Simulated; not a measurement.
The calculation used DFT PBE, scalar-relativistic, plane waves, PAW. All cells share a 420 eV cutoff and Γ-centred k meshes spaced at most about 0.3 Å⁻¹ (about 0.25 or finer for metals, 2π included). No spin polarisation.

Temperature and zero-point effects are left out.

Compare these two cells of Mo5W, each relaxed at this level.

A.

```
CELL_PARAMETERS angstrom
3.00499 0.00000 0.00000
-1.50250 2.60240 0.00000
0.00000 0.00000 12.49350
ATOMIC_POSITIONS crystal
Mo 0.33333 0.66667 0.83438
Mo 0.00000 0.00000 0.00000
Mo 0.66667 0.33333 0.16562
Mo 0.33333 0.66667 0.33199
Mo 0.66667 0.33333 0.66801
W 0.00000 0.00000 0.50000
```

B.

```
CELL_PARAMETERS angstrom
1.58253 -2.23948 0.00000
1.58253 2.23948 0.00000
0.00000 0.00000 13.42621
ATOMIC_POSITIONS crystal
Mo 0.00000 0.00000 0.83263
Mo 0.50000 0.50000 0.66624
Mo 0.00000 0.00000 0.50000
Mo 0.50000 0.50000 0.33376
Mo 0.00000 0.00000 0.16737
W 0.50000 0.50000 0.00000
```

Question: Which is lower in energy, and by how much?

Answer: B is lower, by 0.37 eV/atom. A has Mo and W ordered on fcc sites, space group P-3m1 (No. 164), 16.3 Å³/atom and no gap on its mesh; B has Mo and W ordered on bcc sites, space group Cmmm (No. 65), 15.9 Å³/atom and no gap. Counting all near atoms (those within 1.25 times the shortest distance at each site; a plus sign parts nearer from farther groups), A has Mo 6+6, W 6+6 and B has Mo 8+6, W 8+6. Both come from invented guesses. The lowest form computed isn't among them: it has Mo and W ordered on bcc sites, space group P4/mmm (No. 123), 15.8 Å³/atom and lies 9 meV/atom below the best shown. Checks on B: no imaginary mode at Γ (other wave vectors untested).

These runs have no spin–orbit coupling, which can matter for W. Cells relaxed within their symmetry can be saddle points. Some candidate types were left out of the draw beforehand, so a known form may be missing.
